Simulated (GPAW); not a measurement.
Crystal: CeN.

```xyz
2
Lattice="3.4222 0.0000 0.0000 -1.7111 2.9637 0.0000 0.0000 0.0000 3.3399" Properties=species:S:1:pos:R:3 pbc="T T T"
Ce    0.0000    0.0000    0.0000
N     1.7111    0.9879    1.6700
```

The cell comes from a database or a generator and needn't be the stable form of this composition.

Base run:

* Program: GPAW 26.7.0
* Functional: PBE
* Potentials or basis: GPAW PAW data sets (gpaw-data 1.2.1)
* Cutoff: 600 eV
* Basis: pw
* k mesh: 6 × 6 × 6
* Occupations: gaussian, width 0.05 eV
* Spin: collinear spin, ferromagnetic start
* Starting moments: [1.0, 0.0] μB
* Hubbard terms: Ce f U = 5 eV

Its results: pressure -2.2 GPa; site moments Ce +0.94; N -0.03 μB.

Problem. The run is repeated on the same cell with these changes: start of the occupation matrix from random to atoms; fixed moment from none to 1 μB. What comes out?

Solution. Pressure -3.3 GPa; site moments Ce +0.87; N -0.02 μB.

Caveats: the cutoff is short for stress and forces, so pressures can be off by a GPa or more; one-centre terms of the f shell are cut off; the magnetic or orbital state may not be the lowest; the occupation matrix was held by a function in the script for the first cycles and then freed (some runs); the end state hangs on it (some runs); the total moment is fixed, so each spin has its own Fermi level (some runs).

Time and hardware: of two timed runs behind this (inputs of 2 atoms), the shorter took 45 s of wall time and the longer 18 min, on one thread of Intel Xeon at 2.7 GHz. The hosts were shared, so the times are rough.
